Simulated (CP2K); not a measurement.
The system is CrN.

```
Cr N
1.0
     2.50869    0.00000    0.00000
     0.00000    2.50869    0.00000
     0.00000    0.00000    2.50869
Cr N
1 1
Cartesian
  1.2543 1.2543 1.2543
  0.0000 0.0000 0.0000
```

The cell was built by a generator and needn't be a form met in nature.

Base run:

```yaml
Program: CP2K 2026.2
Functional: PBEsol
Potentials_or_basis: GTH_POTENTIALS Cr GTH-PBE-q14; POTENTIAL_UZH N GTH-PBE-q5; TZVP-MOLOPT-SR-GTH, TZVP-MOLOPT-PBE-GTH basis
Density_cutoff: 9184 eV
k_mesh: 11 × 11 × 11
Occupations: fermi-dirac, width 0.05 eV
Spin: collinear spin, ferromagnetic start
Starting_moments: "[3.0, 0.0] μB"
```

Its results: pressure -9.9 GPa; site moments Cr +1.15; N -0.22 μB.

Question: The run is repeated on the same cell with these changes: functional from PBEsol to BLYP. What comes out?

Answer: Pressure 14.9 GPa; site moments Cr +1.12; N -0.24 μB.

BLYP binds less tightly than PBEsol, so the same cell stands under more pressure.

Caveats: the potentials were made for another functional, which shifts forces and pressure; the basis of atomic orbitals isn't converged, which shifts pressures, moduli and gaps; a cell with one magnetic atom can't hold antiferromagnetic order, which such compounds often take.

Time and hardware: of two timed runs behind this (inputs of 2 atoms), the shorter took 2.8 min of wall time and the longer 4.2 min, on one thread of Arm Neoverse V1. Launch command: `OMP_NUM_THREADS=1 cp2k.psmp -i crn_charges.inp -o crn_charges.out`. The hosts were shared with other jobs, which can slow a run.
